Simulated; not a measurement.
## What a trial cell of ZnIn2O4 relaxes into

These are results of DFT PBE, scalar-relativistic, plane waves, PAW, not measurements. Cutoff 420 eV, Gaussian smearing, Γ-centred meshes. Cell and atoms relax first on a coarse mesh, the cell is then made exact in the group found at 0.06 to 0.08 Å, and last on a converged mesh; the steps can't lower the symmetry of their start. No spin polarisation.

This trial cell of ZnIn2O4 was written down by chemical analogy (R3m, No. 160). Its size is a guess.

```
Zn In O
1.0
     1.71000    0.98727    9.20000
    -1.71000    0.98727    9.20000
     0.00000   -1.97454    9.20000
Zn In O
1 2 4
Direct
  0.78500 0.78500 0.78500
  0.21500 0.21500 0.21500
  0.00000 0.00000 0.00000
  0.12900 0.12900 0.12900
  0.70800 0.70800 0.70800
  0.87100 0.87100 0.87100
  0.29200 0.29200 0.29200
```

Formation energies are uncorrected and refer to the elements' standard structures at the same level (O₂ as a molecule).

Problem. Describe the relaxed structure.

Solution. The symmetry stays R3m (No. 160). The volume per atom grows by 2.0 %, from 13.3 to 13.6 Å³. The shortest distance goes from 2.00 Å (In–O and Zn–O) to 2.01 Å (Zn–O). Conventional cell: a = 3.516 Å, c = 26.633 Å. Around Zn lie 4 O at 2.01–2.08 Å and 1 O at 2.55 Å; around In on its first site lie 3 O at 2.03 Å and 2 O at 2.17–2.22 Å; In on its second site is surrounded by 6 O at 2.25–2.29 Å; O on its first site has 3 Zn at 2.08 Å and 1 In at 2.22 Å; around O on its second site lie 1 Zn at 2.01 Å and 3 In at 2.25 Å; 2 more sites not described.

```yaml
crystal:
  lattice:
    - [1.75785, 1.01490, 8.87782]
    - [-1.75785, 1.01490, 8.87782]
    - [0.00000, -2.02979, 8.87782]
  atoms:
    - { symbol: Zn, position: [0.77979, 0.77979, 0.77979] }
    - { symbol: In, position: [0.21367, 0.21367, 0.21367] }
    - { symbol: In, position: [0.00135, 0.00135, 0.00135] }
    - { symbol: O, position: [0.13015, 0.13015, 0.13015] }
    - { symbol: O, position: [0.70446, 0.70446, 0.70446] }
    - { symbol: O, position: [0.87557, 0.87557, 0.87557] }
    - { symbol: O, position: [0.29501, 0.29501, 0.29501] }
```

Problem. Give its energy and gap.

Solution. The energy over the elements is −1.439 eV/atom and the gap on the 12×12×12 mesh of the 7-atom cell is 0.52 eV.

The last run used Gaussian smearing of 0.02 eV. Kohn–Sham gaps at this level usually fall short of measured ones. Symmetry constrained the relaxation, so the result can be a saddle point. Another cell of the same search, in Fd-3m, lies 48 meV/atom lower, so this cell isn't the stable form at this level.

Cost: 3 of the runs behind this (PBE cell relaxation; inputs of 7 to 14 atoms) needed 43 s to 6.9 min of wall time each, on one thread of Intel Xeon Platinum 8375C (Ice Lake). Launch command: `dft run input.yaml --threads 1 --pin off --max-ram 2560MiB --backend cpu --events-out ev --progress --plain --runs-dir out`. The hosts were shared, and the program was a development build.
